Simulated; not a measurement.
# PrCrO3: single point with LDA

The system is PrCrO3.

```xyz
5
Lattice="3.8900 0.0000 0.0000 0.0000 3.8900 0.0000 0.0000 0.0000 3.8900" Properties=species:S:1:pos:R:3 pbc="T T T"
Pr    0.0000    0.0000    0.0000
Cr    1.9450    1.9450    1.9450
O     0.0000    1.9450    1.9450
O     1.9450    1.9450    0.0000
O     1.9450    0.0000    1.9450
```

Measurements of this composition are mostly on another form, of space group No. 62.

```json
{
 "Program": "unnamed code",
 "Task": "single point",
 "Functional": "LDA",
 "Potentials or basis": "built-in PAW",
 "Cutoff": "420 eV (not typed: the program's choice for these potentials)",
 "k mesh": "5 × 5 × 5",
 "Occupations": "fermi-dirac, width 0.05 eV",
 "Spin": "collinear spin, ferromagnetic start",
 "Starting moments": "[2.0, 3.0, 0.0, 0.0, 0.0] μB"
}
```

The pressure is -17.7 GPa, the band gap on the k mesh is none (metal or under the smearing width) and the net moment is 4.91 μB per cell. The absolute moment is 5.01 μB per cell. The site moments are Pr +2.14; Cr +2.08; O +0.02 μB.

Levels at points of the mesh, in eV from the Fermi level:
Spin up:
| k point | band 21 | band 22 | band 23 | band 24 | band 25 | band 26 | band 27 | band 28 | band 29 | band 30 |
| --- | --- | --- | --- | --- | --- | --- | --- | --- | --- | --- |
| (0.00, 0.00, 0.00) | -2.16 | -2.16 | -2.16 | -0.09 | -0.01 | -0.01 | 0.15 | 0.15 | 0.15 | 0.51 |
Spin down:
```tsv
k point	band 18	band 19	band 20	band 21	band 22	band 23
(0.00, 0.00, 0.00)	-2.67	-2.67	-2.67	-0.03	-0.03	-0.03
```

It took 8 s on 2 threads of Arm Neoverse V2 (shared host), peak memory 0.39 GiB.

Caveat: the magnetic or orbital state may not be the lowest; the pressure holds a Pulay correction of +1.0 GPa for the finite cutoff; spin-orbit coupling is left out, which moves the levels of the heavy elements; a cell with one magnetic atom can't hold antiferromagnetic order, which such compounds often take; without U or exact exchange the f levels are misplaced, which can close gaps and shift moments and volumes; the PAW data sets come from PBE, with cores solved anew for the run's functional, which leaves a small shift of forces and pressure. With open d or f shells a metallic result of LDA can be an artefact of self-interaction; +U or a hybrid may open a gap.
